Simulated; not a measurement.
Guessed and relaxed cells of SrI₂

Recipe of this trial structure of SrI₂: Sr between sheets of the Se type, stage 1 (Pmmm, No. 47) (host I; sites filled 2 of 4). A sheet's type names the database crystal that the layer was cut from. Lengths were set from tabulated atomic sizes, so they are only a guess.

start.xyz

```xyz
3
Lattice="3.1145 0.0000 0.0000 0.0000 4.2202 0.0000 0.0000 0.0000 6.2290" Properties=species:S:1:pos:R:3 pbc="T T T"
Sr    0.0000    2.1101    3.1145
I     1.5572    0.0000    1.5572
I     1.5572    0.0000    4.6717
```

Method: DFT PBE, scalar-relativistic, plane waves, PAW. Cutoff 420 eV, Gaussian smearing, Γ-centred meshes. Cell and atoms relax first on a coarse mesh and then on a converged one. In between, the cell is made exact in the group found at 0.06 Å. The steps can't lower the symmetry of their start. No spin polarisation.

end.xyz

```xyz
3
Lattice="4.1298 0.0000 0.0000 0.0000 4.1298 0.0000 0.0000 0.0000 8.8309" Properties=species:S:1:pos:R:3 pbc="T T T"
Sr    0.0000    0.0000    4.4155
I     2.0649    2.0649    2.5045
I     2.0649    2.0649    6.3264
```

The symmetry goes from Pmmm (No. 47) to P4/mmm (No. 123). The volume per atom grows by 84.0 %, from 27.3 to 50.2 Å³. The shortest distance goes from 3.05 Å (Sr–I) to 3.49 Å (Sr–I). The energy falls by about 1.6 eV/atom (the start's value is from the coarse mesh). The end is written in a standard setting, so origin, axes and order of atoms can differ from the start's.

For SrI₂, the volume per atom is 50.2 Å³, the density is 3.8 g/cm³ and the energy over the elements is −1.583 eV/atom. The gap on the 8×8×4 mesh of the 3-atom cell is 2.45 eV.

Energies over the elements count from the elements' standard structures at the same level, with no fitted energy shifts. Whether it is stable depends on the other phases of the system, which aren't compared here.

The last run used Gaussian smearing of 0.02 eV. Weakly bound directions are ill-defined at this level, which has no dispersion term. Spin–orbit coupling, which can matter for I, is left out. Kohn–Sham gaps at this level usually fall short of measured ones. The missing spin–orbit coupling can work the other way here. The reference form of I is held partly by dispersion forces, which this level lacks. Symmetry constrained the relaxation, so the result can be a saddle point. In all, the 3 runs took 84 s on 1 thread of Intel(R) Xeon(R) 6975P-C (Granite Rapids) (shared host).
